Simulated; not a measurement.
Crystal: TePt.

```
CELL_PARAMETERS angstrom
0.00000 3.24504 3.24504
3.24504 0.00000 3.24504
3.24504 3.24504 0.00000
ATOMIC_POSITIONS crystal
Pt 0.00000 0.00000 0.00000
Te 0.25000 0.25000 0.25000
```

Measurements of this composition are mostly on another form, of space group No. 166.

- Program: an electronic-structure code
- Task: relaxation of cell and atoms
- Functional: PBE0
- Potentials or basis: built-in PAW
- Cutoff: 420 eV (not typed: the program's choice for these potentials)
- k mesh: 4 × 4 × 4
- Occupations: fermi-dirac, width 0.05 eV
- Spin: no spin polarisation

At the start: volume 34.17 Å³/atom.

Task: How do energy, volume and symmetry change on relaxing?

Result: It ends after 7 steps and the volume is 26.40 Å³/atom (-22.7 %); space group F-43m (No. 216, to 0.05 Å).

The path:
| step | energy change (eV) | largest force (eV/Å) | volume (Å³) |
| --- | --- | --- | --- |
| 1 | 0.0000 | 0.0000 | 68.34 |
| 2 | -0.6238 | 0.0000 | 58.83 |
| 3 | -0.7577 | 0.0000 | 50.24 |
| 4 | -0.7955 | 0.0000 | 53.70 |
| 5 | -0.8003 | 0.0000 | 52.89 |
| 6 | -0.8004 | 0.0000 | 52.80 |
| 7 | -0.7970 | 0.0000 | 52.80 |

Final structure:
```xyz
2
Lattice="0.0000 2.9776 2.9776 2.9776 0.0000 2.9776 2.9776 2.9776 0.0000" Properties=species:S:1:pos:R:3 pbc="T T T"
Pt    0.0000    0.0000    0.0000
Te    1.4888    1.4888    1.4888
```

Caveat: the k mesh is coarse (spacing up to 0.42 Å⁻¹), so the values aren't converged, least of all with exact exchange; the volume moved by over 15 %; the plane-wave basis is chosen anew once the cell has moved, so the energies of steps on either side of that aren't comparable; the PAW data sets come from PBE, with cores solved anew for the run's functional, which leaves a small shift of forces and pressure.

The PBE0 cell relaxation behind this (2 atoms in its input) took 44 s of wall time on one NVIDIA H100 GPU, with 2 threads of AMD EPYC 7R13 (Zen 3). The host was shared, so the time is rough. The program was a development build.
